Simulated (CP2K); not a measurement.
The system is NbW.

```xyz
2
Lattice="3.7892 0.0000 0.0000 1.8946 3.2815 0.0000 1.8946 1.0938 3.0938" Properties=species:S:1:pos:R:3 pbc="T T T"
Nb    0.0000    0.0000    0.0000
W     3.7892    2.1877    1.5469
```

The cell was built by a generator and needn't be a form met in nature.

Base run:

```yaml
Program: CP2K 2026.2
Functional: LDA
Potentials_or_basis: POTENTIAL_UZH Nb GTH-PBE-q13, W GTH-PBE-q14; TZVP-MOLOPT-PBE-GTH basis
Density_cutoff: 9184 eV
k_mesh: 9 × 9 × 9
Occupations: fermi-dirac, width 0.05 eV
Spin: no spin polarisation
```

Its results: band gap on the k mesh none (metal or under the smearing width); pressure -7.6 GPa.

Question: The run is repeated on the same cell with these changes: functional from LDA to MS2. What comes out?

Answer: Band gap on the k mesh none (metal or under the smearing width); pressure -1.3 GPa.

Caveats: the potentials were made for another functional, which shifts forces and pressure; the basis of atomic orbitals isn't converged, which shifts pressures, moduli and gaps.

Cost: of two timed runs behind this (inputs of 2 atoms), the shorter took 1.8 min of wall time and the longer 4.6 min, on one thread of Intel Xeon 6975P-C (Granite Rapids). Launch command: `OMP_NUM_THREADS=1 cp2k.psmp -i nbw_charges.inp -o nbw_charges.out`. The hosts were shared with other jobs, which can slow a run.
